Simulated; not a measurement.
Convex hull of Cs–Os

Theory: DFT PBE, scalar-relativistic, plane waves, PAW. Settings: cutoff 420 eV, Γ-centred meshes spaced at most about 0.3 Å⁻¹, and about 0.25 Å⁻¹ or finer for metals (2π included), Gaussian smearing. Spin is collinear in cells that carry moments; the others ran without spin or lost their moments.

Formation energies are uncorrected and refer to the elements' standard structures at the same level.

Temperature and zero-point effects are left out. These runs have no spin–orbit coupling, which can matter for Os. Another magnetic order may lie lower.

Database cells and invented structures were relaxed alike (other known phases may be missing); the table has the lowest at each composition. The lowest database cell of Cs (-0.003) lies slightly below the reference, and the hull starts from that value.

| phase | lowest structure | reached from | V (Å³/atom) | ΔE_f (eV/atom) | above hull (eV/atom) | gap on mesh (eV) | sum of site moments (μB/atom) |
| --- | --- | --- | --- | --- | --- | --- | --- |
| Cs3Os | Pm-3m (No. 221) | anti-ReO3 type (Pm-3m) | 63.5 | 1.300 | 1.302 | 0.00 | - |
| Cs2Os | I4/mmm (No. 139) | Ti2Pd type (I4/mmm) | 40.4 | 1.729 | 1.731 | 0.00 | - |
| CsOs | P-6m2 (No. 187) | close-packed layers stacked AB | 25.4 | 2.234 | 2.235 | 0.00 | 0.38 |
| CsOs2 | F-43m (No. 216) | Cu2Se type (F-43m) | 22.9 | 2.494 | 2.495 | 0.00 | - |
| CsOs3 | Fm-3m (No. 225) | BiF3 (D0_3) type (Fm-3m) | 17.8 | 2.344 | 2.344 | 0.00 | - |

No compound lies below the elements; the nearest is Cs3Os at 1.300 eV/atom.

Cs3Os in this cell would release 1.30 eV/atom by parting into 75.0 % Cs + 25.0 % Os (shares of atoms). Cs2Os in this cell would release 1.73 eV/atom by parting into 66.7 % Cs + 33.3 % Os (shares of atoms). CsOs in this cell would release 2.24 eV/atom by parting into 50.0 % Cs + 50.0 % Os (shares of atoms). Some candidate types were left out of the draw beforehand, so a known form may be missing.
